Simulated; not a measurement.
## Is this Si₇B stable against decomposition?

These are results of DFT PBE, scalar-relativistic, plane waves, PAW, not measurements. All cells share a 420 eV cutoff and Γ-centred k meshes spaced about 0.3 Å⁻¹ or finer (0.25 for metals, 2π included). No spin polarisation.

Formation energies are uncorrected and refer to the elements' standard structures at the same level.

Temperature and zero-point effects are left out.

The competitors are the elements and 2 reference phases of this chemical system (from databases or known types: SiB3, SiB6), relaxed at the same level; other known phases may be missing.

The candidate was reached from: Si7Ge type (P-43m).

```cif
data_structure
_symmetry_space_group_name_H-M 'P-43m'
_symmetry_Int_Tables_number 215
_cell_length_a 5.2640
_cell_length_b 5.2640
_cell_length_c 5.2640
_cell_angle_alpha 90.000
_cell_angle_beta 90.000
_cell_angle_gamma 90.000
_cell_volume 145.87
loop_
_atom_site_label
_atom_site_type_symbol
_atom_site_symmetry_multiplicity
_atom_site_Wyckoff_symbol
_atom_site_fract_x
_atom_site_fract_y
_atom_site_fract_z
_atom_site_occupancy
Si1 Si 4 e 0.22687 0.22687 0.22687 1
Si2 Si 3 c 0.00000 0.50000 0.50000 1
B1 B 1 a 0.00000 0.00000 0.00000 1
```

Q: Into what would it decompose?

A: Its formation energy is 0.110 eV/atom. The lowest competing mixture at this composition is this:

```
phase    space group             source  share of atoms  ΔE_f (eV/atom)
   Si              -            element          0.8333         -0.0007
 SiB3  Imma (No. 74)  Materials Project          0.1667          -0.040
```

The lowest database cell of Si (-0.0007) lies slightly below the reference, hence the non-zero entry.

The mixture lies at -0.007 eV/atom, and the candidate lies 117 meV/atom above it. It is metastable at best. Phonons aren't part of this comparison. It holds Si–Si bonds in all directions (shortest 2.36 Å).
